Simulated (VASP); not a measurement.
## VASP run on CoF2

System: CoF$_{2}$, 6 atoms in the cell.

VASP input. INCAR
```
ISMEAR = -1
SIGMA = 0.05
ISIF = 2
METAGGA = R2SCAN
LASPH = .TRUE.
ISPIN = 2
MAGMOM = 1*3 1*-3 4*0
NBANDS = 42
LMAXMIX = 4
NELM = 200
LREAL = .FALSE.
EDIFF = 1E-8
ALGO = Normal
LMIXTAU = .TRUE.
PREC = Accurate
ENCUT = 520.0
ISTART = 1
ICHARG = 0
NELMIN = 4
LORBIT = 11
```

KPOINTS
```
mesh
0
Gamma
4 4 6
0 0 0
```

POSCAR
```
CoF2
1.0
     4.695000    0.000000    0.000000
     0.000000    4.695000    0.000000
     0.000000    0.000000    3.180000
Co F
2 4
Direct
  0.000000 0.000000 0.000000
  0.500000 0.500000 0.500000
  0.303000 0.303000 0.000000
  0.697000 0.697000 0.000000
  0.803000 0.197000 0.500000
  0.197000 0.803000 0.500000
```

Potentials (PBE.64), in the order of POSCAR: Co_pv F

The WAVECAR comes from an earlier, cheaper step on the same cell.

What the run gave

```json
{
  "Pressure": "-1.12 GPa",
  "Free energy TOTEN": "-52.3444 eV",
  "Energy (σ→0)": "-52.3444 eV",
  "Smearing term TS": "0.0 meV/atom",
  "Net moment": "0.00 μB",
  "Gap on the mesh": "1.75 eV",
  "Valence electrons": "58",
  "Irreducible k-points": "24"
}
```

```csv
atom,Fx (eV/Å),Fy (eV/Å),Fz (eV/Å),moment (μB)
Co1,0.000,0.000,0.000,2.74
Co2,0.000,0.000,0.000,-2.74
F3,0.033,0.033,0.000,-0.02
F4,-0.033,-0.033,0.000,-0.02
F5,0.033,-0.033,0.000,0.02
F6,-0.033,0.033,0.000,0.02
```
Site moments are counted near each atom and needn't add up to the net moment.

Stress tensor in GPa, compression positive:
```
-1.30  0.00  0.00
 0.00 -1.30  0.00
 0.00  0.00 -0.75
```

VASP prints the stress at a fixed plane-wave basis, so it holds the Pulay stress of this cutoff.

A gap read on the mesh is an upper bound of this method's gap, since the mesh can miss a band edge. One magnetic order was tried; another may lie lower. Potentials made with PBE were used with another functional. Semilocal functionals give gaps that mostly lie well below measured ones.

Cost: the VASP run behind this (6 atoms in its input) took 97 s of wall time on one MPI rank (processor not recorded). Launch command: `vasp_std`. The host was shared, so the time is rough.
